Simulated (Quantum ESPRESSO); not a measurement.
Runs of Quantum ESPRESSO 7.5 on TiTe. It takes space group P4/nmm (No. 129, tetragonal). The conventional cell has a = 4.517 Å, b = 4.517 Å, c = 6.614 Å, α = 90.00°, β = 90.00°, γ = 90.00°. Ti (site symmetry -4m2) has 4 Te at 2.87 Å and 4 Ti at 3.19 Å as nearest neighbours. Te (site symmetry 4mm) is surrounded by 4 Ti at 2.87 Å. The cell was built by a generator and needn't be a form met in nature.

| spin | fixed moment (μB) | moments locked | magnetic state asked for | gap on the mesh (eV) | moment (μB) | largest force (eV/Å) |
| --- | --- | --- | --- | --- | --- | --- |
| collinear, ferrimagnetic start | - | none | ferri | - | 0.00 | 0.05 |
| off | - | none | nm | none | - | 0.39 |
| collinear, antiferromagnetic start | - | none | afm | 1.46 | 0.00 | (a) |
| collinear, zero start | 0.0 | total | nm_spin | - | 0.00 | 0.39 |

Alike in all rows: task single point; level PBE+U; potentials or basis PseudoDojo 0.4.1 SR PBE standard; Ti d U = 4 eV; cell as given; k mesh 2 × 2 × 2; cutoff (eV) 1143; smearing gaussian 0.05 eV; the mesh is coarse, so values aren't converged.

Question: Fill in the values left out.

Answer: (a) 0.09.

Caveats: all runs use coarse meshes; the U is typed as a test and isn't derived for this compound; U without spin polarisation on a metal has little footing (some runs); spin-orbit coupling is left out, which moves the levels of the heavy elements (some runs); the total moment is fixed, so each spin has its own Fermi level (some runs).

A k mesh can miss the band edges, and the runs leave out spin-orbit coupling on Te.

A gap of «none» marks a metal or a gap under the smearing width.

Cost: 4 timed runs behind this (PBE+U single point; inputs of 4 atoms) took 34 s to 1.9 min of wall time each, on 2 MPI ranks of Arm Neoverse V1. Launch command: `OMP_NUM_THREADS=1 mpirun -n 2 pw.x -in pw.in > pw.out`. The hosts were shared, so the times are rough.
